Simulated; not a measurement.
# Structure search for Sr4Yb

Method: DFT PBE, scalar-relativistic, plane waves, PAW. Settings: cutoff 420 eV, Γ-centred meshes spaced at most about 0.3 Å⁻¹, and about 0.25 Å⁻¹ or finer for metals (2π included), Gaussian smearing. No spin polarisation.

The zero of energy is the elements' standard structures at the same level; no fitted shifts are applied.

All energies are static (0 K, no zero-point motion). Larger cells and other orderings weren't all tried, so the list isn't exhaustive. For metals, differences of a few meV/atom aren't resolved. The 4f shell of Yb is treated without a Hubbard U.

Invented guesses were relaxed alike, and ends that match in structure were merged. ΔE counts from the first row. Coordination counts all near atoms (those within 1.25 times the shortest distance at each site; a plus sign parts nearer from farther groups; a slash parts the counts of unlike sites).

```json
{"#": "1", "reached from": "NbSe4 type (P4/mcc)", "type and space group": "P4/mcc (No. 124)", "atoms": "10", "Å³/atom": "53.2", "coordination": "Sr 11, Yb 10", "ΔE (meV/atom)": "0", "gap on mesh (eV)": "0.00"}
{"#": "2", "reached from": "Be4B type (P4/nmm)", "type and space group": "P4/nmm (No. 129)", "atoms": "10", "Å³/atom": "58.3", "coordination": "Sr 4+6/11/13, Yb 8+1", "ΔE (meV/atom)": "116", "gap on mesh (eV)": "0.00"}
{"#": "3", "reached from": "random cell", "type and space group": "P-4 (No. 81)", "atoms": "5", "Å³/atom": "52.4", "coordination": "Sr 9, Yb 4+6", "ΔE (meV/atom)": "122", "gap on mesh (eV)": "0.00"}
{"#": "4", "reached from": "random cell", "type and space group": "P6_3/mmc (No. 194)", "atoms": "10", "Å³/atom": "55.9", "coordination": "Sr 2+4/6+6, Yb 8", "ΔE (meV/atom)": "133", "gap on mesh (eV)": "0.00"}
```

The lowest: Space group P4/mcc (No. 124), tetragonal, a = 8.651 Å, c = 7.104 Å. Around Sr lie 2 Yb at 3.85 Å, 7 Sr at 3.98–4.37 Å and 4 Sr at 4.68–4.83 Å; Yb is surrounded by 2 Yb at 3.55 Å and 8 Sr at 3.85 Å. Its energy over the elements is +0.11 eV/atom. The separate elements lie lower, so it is unstable against them. An observed structure of this formula, if there is one, may be missing.

```
Sr Yb
1.0
     8.65116    0.00000    0.00000
     0.00000    8.65116    0.00000
     0.00000    0.00000    7.10404
Sr Yb
8 2
Direct
  0.35290 0.17652 0.50000
  0.64710 0.82347 0.50000
  0.35290 0.82347 0.00000
  0.64710 0.17652 0.00000
  0.17652 0.64710 0.50000
  0.82347 0.35290 0.50000
  0.82347 0.64710 0.00000
  0.17652 0.35290 0.00000
  0.00000 0.00000 0.75000
  0.00000 0.00000 0.25000
```

The second: Space group P4/nmm (No. 129), tetragonal, a = 6.424 Å, c = 14.116 Å. Around Sr on a site of symmetry -4m2 lie 4 Yb at 3.96 Å and 6 Sr at 4.38–4.54 Å; around Sr on a site of symmetry 4mm lie 8 Sr at 4.10–4.27 Å, 4 Sr at 4.55 Å and 1 Yb at 4.61 Å; Sr on a site of symmetry 2mm is surrounded by 2 Yb at 3.82 Å and 9 Sr at 4.10–4.54 Å; Yb has 8 Sr at 3.82–3.96 Å and 1 Sr at 4.61 Å. Counting all near atoms, the first has Sr 11, Yb 10 and the second has Sr 4+6/11/13, Yb 8+1. Cells relaxed within their symmetry can be saddle points. Some structure types and database cells were kept out of the candidates from the start, so a known form may be missing.
